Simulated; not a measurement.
A crystal relaxed with r2SCAN has space group I-4m2 (No. 119) and a = 3.369 Å, c = 14.455 Å.

| atom | site | x | y | z |
| --- | --- | --- | --- | --- |
| Xx | 2a | 0.0000 | 0.0000 | 0.0000 |
| N | 4f | 0.5000 | 0.0000 | 0.4341 |
| In | 4e | 0.0000 | 0.0000 | 0.3415 |
| N | 2c | 0.0000 | 0.5000 | 0.2500 |

The r2SCAN gap is direct at Γ: 0.85 eV. HSE06 gives a direct gap of 1.52 eV at Γ. Meshes: r2SCAN 10×10×10, HSE06 6×6×6.

Task: Which element is Xx?
A. Ga
B. Tl
C. Al
D. B

Result: C. Xx is Al: an ordered 6-atom cell of AlIn2N3 on the zincblende lattice (I-4m2). Around Al lie 4 N at 1.94 Å; around N lie 2 Al at 1.94 Å and 2 In at 2.15 Å; around In lie 4 N at 2.14–2.15 Å; around N lie 4 In at 2.14 Å.

Spin-unpolarised throughout. Whether this structure exists isn't addressed.

No spin-orbit coupling is included; it can move band edges with weight on the heavy atoms by tenths of an eV.

Timing: 6 timed runs behind this (inputs of 6 atoms) took 12 s to 4.1 min of wall time each (median 72 s), on 4 threads of Arm Neoverse V1. The hosts were shared with other jobs. The program was a development build.
